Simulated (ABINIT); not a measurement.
The system is GdTe.

```
Gd Te
1.0
     0.00000    3.12858    3.12858
     3.12858    0.00000    3.12858
     3.12858    3.12858    0.00000
Gd Te
1 1
Direct
  0.50000 0.50000 0.50000
  0.00000 0.00000 0.00000
```

The cell comes from a database or a generator and needn't be the stable form of this composition.

Base run:

* Program: ABINIT 10.8.3 (patched build)
* Functional: LDA
* Potentials or basis: JTH PAW LDA v2.0
* Cutoff: 544 eV
* k mesh: 5 × 5 × 5
* Occupations: gaussian, width 0.05 eV
* Spin: collinear spin, ferromagnetic start
* Starting moments: [7.0, 0.0] μB
* Hubbard terms: Gd f U = 2 eV

Its results: band gap on the k mesh none (metal or under the smearing width); pressure -4.9 GPa; net moment 6.91 μB per cell; site moments Gd +6.89; Te -0.04 μB.

Task: The run is repeated on the same cell with these changes: k mesh from 5 × 5 × 5 to 4 × 4 × 4. What comes out?

Result: Band gap on the k mesh none (metal or under the smearing width); pressure -4.8 GPa; net moment 7.12 μB per cell; site moments Gd +6.98; Te -0.03 μB.

Caveats: some runs use coarse meshes; spin-orbit coupling is left out, which moves the levels of the heavy elements; a cell with one magnetic atom can't hold antiferromagnetic order, which such compounds often take.

Time and hardware: of two timed runs behind this (LDA+U single point; inputs of 2 atoms), the shorter took 68 s of wall time and the longer 2.5 min, on one thread of Arm Neoverse V2. Launch command: `abinit run.abi > log 2>&1`. The hosts were shared with other jobs.
